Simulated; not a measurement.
Notes on SiNi2

```
CELL_PARAMETERS angstrom
0.00000 5.39972 0.00000
2.69986 -2.69986 2.29651
-5.39972 0.00000 4.59302
ATOMIC_POSITIONS crystal
Ni 0.37550 0.41700 0.04150
Ni 0.87550 0.41700 0.54150
Ni 0.29150 0.91700 0.29150
Ni 0.79150 0.91700 0.79150
Ni 0.37450 0.08300 0.70850
Ni 0.87450 0.08300 0.20850
Ni 0.45850 0.58300 0.45850
Ni 0.95850 0.58300 0.95850
Si 0.25000 0.50000 0.75000
Si 0.75000 0.50000 0.25000
Si 0.00000 0.00000 0.50000
Si 0.50000 0.00000 0.00000
```

Method: PBEsol, no spin polarisation; PAW, plane waves to 420 eV, 6×6×3 Γ-centred mesh, fermi-dirac occupations (width 0.015 eV), atoms fixed.

Q: What happens at the Fermi level?

A: It is a metal, with about 4.7 states/eV a cell as the mean within 0.25 eV of the Fermi level, mostly Ni d (70 %) and Si p (21 %).

Q: What does the stress say?

A: The pressure is -0.6 GPa (compression positive), so with the atoms held at these fractions the cell would first shrink. The principal stresses -6.8, -6.4, 11.3 GPa differ, so its shape would change too.

Q: Is it stable against the elements?

A: -0.41 eV an atom against the elements' usual phases (free molecules for gases, crystals otherwise, with no correction for O₂ or N₂), so it is bound against them; other compounds may still compete. Relaxing would lower it.

Q: Which atom feels the largest force, and which way?

A: The largest is on Ni1 (and as large on other atoms): 0.38 eV/Å, components (-0.27, -0.27, -0.01). It makes 105° with the line to a nearest neighbour, Si12 at 2.32 Å.

Origin: a known structure type with other elements, at an estimated volume, so it need not be a known compound. Caveats: no spin polarisation, so a magnetic state may lie lower; the k mesh is coarse if the cell is a metal.

The run behind this (12 atoms in its input) took 1.8 min (wall time) on one thread (processor not recorded). The program was a development build.
